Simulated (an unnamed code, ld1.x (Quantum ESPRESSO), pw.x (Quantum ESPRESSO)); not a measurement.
**Equation-of-state test of one PAW potential (protactinium)**

- Element: Pa (Z = 91)
- Generator: ld1.x (Quantum ESPRESSO) 7.5
- Type: PAW
- Functional: PBEsol
- Relativity: scalar-relativistic
- Frozen core: [Xe] 4f14 5d10
- Valence charge: 13
- Reference configuration: 5f2 6s2 6p6 6d1 7s2 7p0
- Partial waves: 6s (bound): rcut 1.95, rcutus 2.60 bohr; 7s (bound): rcut 1.95, rcutus 2.60 bohr; 6p (bound): rcut 2.40, rcutus 2.95 bohr; 7p (bound, empty): rcut 2.40, rcutus 2.95 bohr; 6d (bound): rcut 3.15, rcutus 3.35 bohr; 6d channel at 2.9 Ry: rcut 3.15, rcutus 3.35 bohr; 5f (bound): rcut 1.75, rcutus 1.90 bohr; 5f channel at 3.05 Ry: rcut 1.75, rcutus 1.90 bohr
- Local potential: all-electron potential smoothed inside 3.25 bohr (lloc = -1)
- Core correction: Bessel-smoothed model core, default radius (core density twice the valence density)
- Augmentation charge: BESSEL, radius 1.45 bohr

Atomic tests: cutoffs needed: 35 Ry and 55 Ry (the cutoffs (Ry, on a coarse ladder) from which the occupation-weighted sum of valence levels, in a spherical-Bessel basis at the reference potential, stays within 10 and 1 mRy of its value at 400 Ry); ghost test: no extra level below or beside the all-electron valence levels (s, p, d, f tested) (spherical-Bessel basis up to 400 Ry, 20 bohr box); configuration tests: test run stopped at test 5 of 7 (negative rho).

Crystal test: fcc Pa in pw.x 7.5, no spin, 12³ k-points, Fermi–Dirac smearing 0.01 Ry, cutoffs 70/560 Ry. The lattice is a test structure that the element need not adopt, and mesh and smearing are coarse.

pw.x input:

```
&control
  calculation='scf', prefix='x', pseudo_dir='./', outdir='./tmp', tstress=.true., disk_io='low'
/
&system
  ibrav=0, nat=1, ntyp=1, ecutwfc=70, ecutrho=560, nbnd=14,
  occupations='smearing', smearing='fd', degauss=0.01
/
&electrons
  conv_thr=1e-09, mixing_beta=0.4, electron_maxstep=70
/
ATOMIC_SPECIES
Pa 1.0 Pa.UPF
CELL_PARAMETERS angstrom
  0.00000000 2.32718221 2.32718221
  2.32718221 0.00000000 2.32718221
  2.32718221 2.32718221 0.00000000
ATOMIC_POSITIONS crystal
Pa 0.0000 0.0000 0.0000
K_POINTS automatic
12 12 12 0 0 0
```

```bash
pw.x < Pa.scf.in > Pa.scf.out
```

Task: How does the run end?

Result: Failed: no self-consistency to 1e-9 Ry within 70 iterations. The largest radius (3.35 bohr) exceeds half the bond length (3.11 bohr), so the spheres overlap, which is one possible source of error among others. Atomic configuration tests: test run stopped at test 5 of 7 (negative rho). The log shows:

```
Message from routine setup:
     using ibrav=0 with symmetry is DISCOURAGED, use correct ibrav instead
     lattice parameter (alat)  =       6.2193  a.u.
     unit-cell volume          =     170.1053 (a.u.)^3
     number of electrons       =        13.00
     number of Kohn-Sham states=           14
     kinetic-energy cutoff     =      70.0000  Ry
     charge density cutoff     =     560.0000  Ry
     scf convergence threshold =      1.0E-09
     Exchange-correlation= SLA  PW   PSX  PSC
     number of k points=    72  Fermi-Dirac smearing, width (Ry)=  0.0100
     iteration #  1     ecut=    70.00 Ry     beta= 0.40
     total energy              =    -982.84788746 Ry
     estimated scf accuracy    <       0.77283786 Ry
     iteration #  2     ecut=    70.00 Ry     beta= 0.40
     total energy              =    -982.94744376 Ry
     estimated scf accuracy    <       0.02975440 Ry
     iteration #  3     ecut=    70.00 Ry     beta= 0.40
     total energy              =    -982.99549527 Ry
     estimated scf accuracy    <       0.04662785 Ry
     iteration #  4     ecut=    70.00 Ry     beta= 0.40
     negative rho (up, down):  3.043E-02 0.000E+00
     total energy              =    -983.01684974 Ry
     estimated scf accuracy    <       0.05278986 Ry
     [... 62 iterations left out ...]
     iteration # 67     ecut=    70.00 Ry     beta= 0.40
     total energy              =    -982.97947333 Ry
     estimated scf accuracy    <       0.03072032 Ry
     iteration # 68     ecut=    70.00 Ry     beta= 0.40
     total energy              =    -982.99644093 Ry
     estimated scf accuracy    <       0.03877371 Ry
     iteration # 69     ecut=    70.00 Ry     beta= 0.40
     total energy              =    -982.87849418 Ry
     estimated scf accuracy    <       0.08016809 Ry
     iteration # 70     ecut=    70.00 Ry     beta= 0.40
     total energy              =    -982.90261024 Ry
     estimated scf accuracy    <       0.04004470 Ry
     convergence NOT achieved after  70 iterations: stopping
```
